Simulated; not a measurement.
A series in volume per atom on MgSe

Results calculated with an electronic-structure code, not measured. Periodic Kohn-Sham DFT of a crystal at fixed atoms; pressure and stress are positive in compression; the energy is the free energy less that of spherical unpolarised free atoms; site moments are those in the method's own spheres, positive along +z.

Cell of the first row (space group F-43m, No. 216):
```
CELL_PARAMETERS angstrom
0.00000 2.94710 2.94710
2.94710 0.00000 2.94710
2.94710 2.94710 0.00000
ATOMIC_POSITIONS crystal
Mg 0.00000 0.00000 0.00000
Se 0.25000 0.25000 0.25000
```

Settings of every row: method frozen-core PAW; functional PBE; relativity scalar; k mesh 10x10x10; filling fermi-dirac; smearing width 0.03 eV; wave cutoff 420 eV; paw set soft_2.

Atom start moment: 0 on all atoms.

Limits: the cell comes from a prototype or a list of computed structures and needn't be the stable phase.

```csv
row,volume per atom (Å³),pressure (GPa)
1,25.597,2.542
2,26.271,1.182
3,26.945,?
4,27.618,-1.069
5,28.292,-1.997
```

Question: what pressure should row 3 give?

Worked fit of pressure. Take u = (V_r/V)^(2/3) − 1 with V_r = 26.944 Å³ an atom, which is twice the finite (Eulerian) strain; such expansions in the strain, on which the Birch-Murnaghan equation of state is built, carry the rest volume and the bulk modulus. The shown rows have u = 0.03478, 0.01701, -0.01634, -0.03202. Least squares give pressure = −0.0144 + 67.452 × u + 173.49 × u² GPa; a straight line predicts inner rows, each left out in turn, worse (root mean square 0.11 against 0.003 GPa). The rows lie off it by 0.001, -0.001, 0.001, -0.001. The pressure vanishes at u = 0.0002, or V = 26.94 Å³ an atom, and there the bulk modulus at fixed shape and fractions is B = −V dP/dV = (2/3)(1 + u) dP/du = 45 GPa. The withheld row has u = -2e-05, so the fit gives −0.0144 + 67.452 × (-2e-05) + 173.49 × (-2e-05)² = -0.016 GPa.

The calculation gave -0.015 GPa. The fit lies 0.001 GPa (6.7 % of the value, 0.022 % of the column's range) below it, one unit of the last digit.

Timing: 5 timed runs behind this (inputs of 2 atoms) took 4.1 to 19 s of wall time each (median 4.3 s), on one thread of Arm Neoverse V2. Launch command: `dft run input.yaml --threads 1 --pin off --max-ram 2048MiB --backend cpu --events-out ev --progress --plain --runs-dir out`. The hosts were shared, and the program was a development build.
